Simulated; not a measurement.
Level of theory: DFT PBE, scalar-relativistic, plane waves, PAW. All cells share a 420 eV cutoff and Γ-centred k meshes spaced at most about 0.3 Å⁻¹ (about 0.25 or finer for metals, 2π included). No spin polarisation.

Each guess is relaxed in cell and atoms at zero pressure, on a coarse mesh first where it starts far from rest and then on a converged one. The steps can't lower the symmetry of the start, but it can rise. Energies are static (0 K, no zero-point motion).

Two unrelaxed guesses for TaTiSi4:

A.

```yaml
crystal:
  lattice:
    - [0.00000, 4.24329, 4.39311]
    - [2.46250, 0.00000, 4.39311]
    - [2.46250, 4.24329, 0.00000]
  atoms:
    - { symbol: Ti, position: [0.50000, 0.50000, 0.50000] }
    - { symbol: Ta, position: [0.75000, 0.75000, 0.75000] }
    - { symbol: Si, position: [0.83743, 0.16257, 0.83743] }
    - { symbol: Si, position: [0.16257, 0.83743, 0.16257] }
    - { symbol: Si, position: [0.08743, 0.41257, 0.08743] }
    - { symbol: Si, position: [0.41257, 0.08743, 0.41257] }
```

B.

```yaml
crystal:
  lattice:
    - [0.00000, 4.24587, 4.39383]
    - [2.46061, 0.00000, 4.39383]
    - [2.46061, 4.24587, 0.00000]
  atoms:
    - { symbol: Ti, position: [0.75000, 0.75000, 0.75000] }
    - { symbol: Ta, position: [0.50000, 0.50000, 0.50000] }
    - { symbol: Si, position: [0.08300, 0.41700, 0.08300] }
    - { symbol: Si, position: [0.41700, 0.08300, 0.41700] }
    - { symbol: Si, position: [0.16700, 0.83300, 0.16700] }
    - { symbol: Si, position: [0.83300, 0.16700, 0.83300] }
```

Question: Which guess leads to the lower structure, and by how much?

Answer: Both fall into one structure. A: F222 at 15.3 Å³/atom → F222 at 14.4 Å³/atom; B: F222 at 15.3 Å³/atom → F222 at 14.4 Å³/atom. Conventional cell: a = 4.813 Å, b = 8.328 Å, c = 8.635 Å. Around Ti lie 10 Si at 2.58–2.88 Å and 4 Ta at 3.23 Å; Ta has 4 Si at 2.60 Å, 6 Si at 2.75–2.83 Å and 4 Ti at 3.23 Å; Si on its first site has 3 Si at 2.53–2.57 Å, 2 Ta at 2.60 Å, 3 Ti at 2.73–2.88 Å, 2 Si at 2.89 Å and 4 Si at 3.20–3.27 Å; around Si on its second site lie 3 Si at 2.53–2.68 Å, 2 Ti at 2.58 Å, 3 Ta at 2.75–2.83 Å, 2 Si at 2.83 Å and 4 Si at 3.20–3.27 Å.

```
CELL_PARAMETERS angstrom
0.00000 4.16389 4.31771
2.40649 0.00000 4.31771
2.40649 4.16389 0.00000
ATOMIC_POSITIONS crystal
Ti 0.75000 0.75000 0.75000
Ta 0.50000 0.50000 0.50000
Si 0.09585 0.40415 0.09585
Si 0.40415 0.09585 0.40415
Si 0.16072 0.83928 0.16072
Si 0.83928 0.16072 0.83928
```

Ends held by symmetry can be saddle points. Spin–orbit coupling, which can matter for Ta, is left out.
